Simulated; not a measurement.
Clean, relaxed (001) surface of LaC2, space group I4/mmm (No. 139) (top face towards +c; held atoms: 1, 2, 3, 4):

```
CELL_PARAMETERS angstrom
3.89055 0.00000 0.00000
0.00000 3.89055 0.00000
0.00000 0.00000 24.82465
ATOMIC_POSITIONS crystal
C 0.00000 0.00000 0.34240
La 0.50000 0.50000 0.36847
C 0.00000 0.00000 0.39453
C 0.50000 0.50000 0.47394
La 0.00000 0.00000 0.49924
C 0.50000 0.50000 0.52635
C 0.00000 0.00000 0.60411
La 0.50000 0.50000 0.62695
C 0.00000 0.00000 0.65597
```

Method: DFT PBEsol, scalar-relativistic, plane waves, PAW. Settings: cutoff 420 eV, Γ-centred mesh 8×8×1 on the computed 9-atom cell, Gaussian smearing of 0.10 eV; no spin polarisation. A dipole correction removes the field between periodic images along c.

E_ads counts from the clean slab and the free adsorbate (spin-polarised where it has unpaired electrons); negative means bound.  With the adsorbate the cell is lengthened along c to keep the vacuum.

Q: NH is put at the hollow (C-C) at (0.00, 0.50) site, one adsorbate per 15.1 Å². What structure does it relax to?

A: E_ads = -5.25 eV. Contacts: N–C 1.31 Å. Bonds within the adsorbate: N–H 1.02 Å.

```yaml
crystal:
  lattice:
    - [3.89055, 0.00000, 0.00000]
    - [0.00000, 3.89055, 0.00000]
    - [0.00000, 0.00000, 27.82465]
  atoms:
    - { symbol: C, position: [0.00000, 0.00000, 0.30548] }
    - { symbol: La, position: [0.50000, 0.50000, 0.32874] }
    - { symbol: C, position: [0.00000, 0.00000, 0.35199] }
    - { symbol: C, position: [0.50000, 0.50000, 0.42284] }
    - { symbol: La, position: [0.99998, 0.99079, 0.44489] }
    - { symbol: C, position: [0.49998, 0.46773, 0.46948] }
    - { symbol: C, position: [0.99994, 0.96791, 0.54505] }
    - { symbol: La, position: [0.49991, 0.43265, 0.55769] }
    - { symbol: C, position: [0.99992, 0.85946, 0.58905] }
    - { symbol: N, position: [0.99985, 0.63300, 0.62396] }
    - { symbol: H, position: [0.99987, 0.73020, 0.65817] }
```

Each end is the local minimum or symmetric point that its start leads to. On a slab this thin, differences under about 0.1 eV aren't settled.

The slab is thin: the adsorbate also shifts the bottom face's work function by over 0.1 eV.

Spin-orbit coupling is left out, which matters for the bands of heavy elements. Spin polarisation was left out, and a magnetic state may lie lower.

Wall-clock times, where recorded: PBEsol cell relaxation (3 atoms), 17 s; PBEsol relaxation (4 runs, 9 to 11 atoms), 39 s to 8.2 min each. They ran on 4 threads of Arm Neoverse V1. Launch command: `dft run input.yaml --threads 4 --pin off --max-ram 10240MiB --backend cpu --events-out ev --progress --plain --runs-dir out`. The times give a sense of scale, and aren't a controlled comparison. The hosts were shared, and the program was a development build.
